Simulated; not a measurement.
Theory: DFT PBE, scalar-relativistic, plane waves, PAW. All cells share a 420 eV cutoff and Γ-centred k meshes spaced at most about 0.3 Å⁻¹ (about 0.25 or finer for metals, 2π included). No spin polarisation.

These are static total energies at zero pressure.

Two forms of Cd₃Hg₂Se₅ were relaxed alike.

A.

```
CELL_PARAMETERS angstrom
-2.20160 2.20160 15.52876
2.20160 -2.20160 15.52876
2.20160 2.20160 -15.52876
ATOMIC_POSITIONS crystal
Cd 0.00000 0.00000 0.00000
Cd 0.20044 0.20044 0.00000
Cd 0.79956 0.79956 0.00000
Hg 0.60023 0.60023 0.00000
Hg 0.39977 0.39977 0.00000
Se 0.54945 0.04945 0.50000
Se 0.15100 0.65100 0.50000
Se 0.75000 0.25000 0.50000
Se 0.34900 0.84900 0.50000
Se 0.95055 0.45055 0.50000
```

B.

```
CELL_PARAMETERS angstrom
-2.20068 2.20068 15.54167
2.20068 -2.20068 15.54167
2.20068 2.20068 -15.54167
ATOMIC_POSITIONS crystal
Cd 0.09906 0.09906 0.00000
Cd 0.50000 0.50000 0.00000
Cd 0.90094 0.90094 0.00000
Hg 0.69931 0.69931 0.00000
Hg 0.30069 0.30069 0.00000
Se 0.14852 0.64852 0.50000
Se 0.54953 0.04953 0.50000
Se 0.95047 0.45047 0.50000
Se 0.35148 0.85148 0.50000
Se 0.75000 0.25000 0.50000
```

Question: Which placement of the atoms is lower in energy, and by how much?

Answer: They are level within the accuracy (1 meV/atom apart, with B the lower in these runs). The two share one framework of sites and differ in which element sits where. A has Cd and Hg ordered on zinc blende sites, space group I-4m2 (No. 119), 30.1 Å³/atom and no gap on its mesh; B has Cd and Hg ordered on zinc blende sites, space group I-4m2 (No. 119), 30.1 Å³/atom and no gap. Counting Se atoms around Cd and Hg (those within 1.25 times the shortest such distance or 1.15 times the sum of covalent radii, 1.27 where that leaves under three), A and B both have Cd 4, Hg 4. In A, Cd on a site of symmetry -4m2 is surrounded by 4 Se at 2.68 Å; around Hg lie 4 Se at 2.71 Å; Se on a site of symmetry 2mm has 2 Cd at 2.68 Å and 2 Hg at 2.71 Å; 3 more sites not described. In B, Cd on a site of symmetry 2mm has 4 Se at 2.68–2.69 Å; around Hg lie 4 Se at 2.71 Å; Se on a site of symmetry 2mm has 2 Cd at 2.68 Å and 2 Hg at 2.71 Å; 3 more sites not described. Both come from invented guesses.

For metals, differences of a few meV/atom aren't resolved. Spin–orbit coupling, which can matter for Hg, is left out.
